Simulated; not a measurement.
Density of states of a TaAl cell (elements on a bcc lattice, relaxed), per eV and atom, broadened by Gaussian smearing of width 0.1 eV and averaged over bins of 0.3 eV, from 8 eV under the Fermi level at most up to where the solved bands end.

The calculation used DFT PBE, scalar-relativistic, plane waves, PAW.

Cutoff 420 eV; k points 5×6×5 on the computed 16-atom cell (Γ-centred); Gaussian smearing, width 0.10 eV; no spin polarisation.

```
Al Ta
1.0
     6.27752   -0.00297    0.04976
    -0.00184    6.12743   -0.01668
     0.04566   -0.01741    7.12970
Al Ta
8 8
Direct
  0.98325 0.00956 0.99443
  0.51859 0.01148 0.02627
  0.99640 0.49225 0.97334
  0.00806 0.99446 0.50520
  0.23228 0.25977 0.24143
  0.76857 0.25995 0.27197
  0.26357 0.23497 0.75180
  0.26538 0.76789 0.77199
  0.50961 0.49581 0.00042
  0.47793 0.99677 0.47194
  0.01830 0.50531 0.52095
  0.23227 0.74983 0.22000
  0.48418 0.50347 0.49468
  0.76353 0.73642 0.25148
  0.73944 0.23731 0.74409
  0.74016 0.75801 0.74693
```

```csv
E − E_F (eV),total,Ta 5d,Al 3p,Al 3s,Ta 6s
-7.90,0.164,0.011,0.059,0.058,0.030
-7.60,0.158,0.013,0.060,0.055,0.025
-7.30,0.186,0.019,0.074,0.061,0.025
-7.00,0.153,0.018,0.062,0.046,0.021
-6.70,0.225,0.029,0.090,0.063,0.035
-6.40,0.221,0.032,0.086,0.059,0.036
-6.10,0.240,0.042,0.090,0.064,0.035
-5.80,0.264,0.058,0.097,0.068,0.033
-5.50,0.354,0.088,0.125,0.088,0.043
-5.20,0.266,0.076,0.087,0.062,0.033
-4.90,0.340,0.114,0.103,0.072,0.042
-4.60,0.364,0.136,0.104,0.068,0.046
-4.30,0.415,0.162,0.125,0.060,0.056
-4.00,0.409,0.175,0.134,0.035,0.055
-3.70,0.535,0.261,0.161,0.038,0.064
-3.40,0.487,0.261,0.145,0.026,0.046
-3.10,0.616,0.337,0.193,0.024,0.049
-2.80,0.556,0.319,0.174,0.019,0.032
-2.50,0.657,0.406,0.183,0.024,0.031
-2.20,0.741,0.477,0.191,0.027,0.030
-1.90,0.850,0.582,0.191,0.027,0.030
-1.60,0.896,0.627,0.188,0.027,0.031
-1.30,0.891,0.629,0.180,0.025,0.029
-1.00,0.846,0.610,0.159,0.024,0.024
-0.70,0.782,0.555,0.145,0.024,0.026
-0.40,0.632,0.437,0.117,0.027,0.020
-0.10,0.628,0.439,0.113,0.029,0.017
0.20,0.582,0.409,0.105,0.027,0.013
0.50,0.564,0.402,0.096,0.028,0.013
0.80,0.601,0.416,0.103,0.036,0.017
```

The columns after the total are the largest Löwdin projections on the valence shells of the potentials, so they needn't add up, and the weight of a shell that a potential lacks goes to other orbitals. The cell has no gap on the mesh.

Spin-orbit coupling is left out, which matters for the bands of heavy elements.

Cost: 2 runs of about 9.4 core-minutes in all (earlier runs that led there not counted), on Arm Neoverse V1 (shared hosts).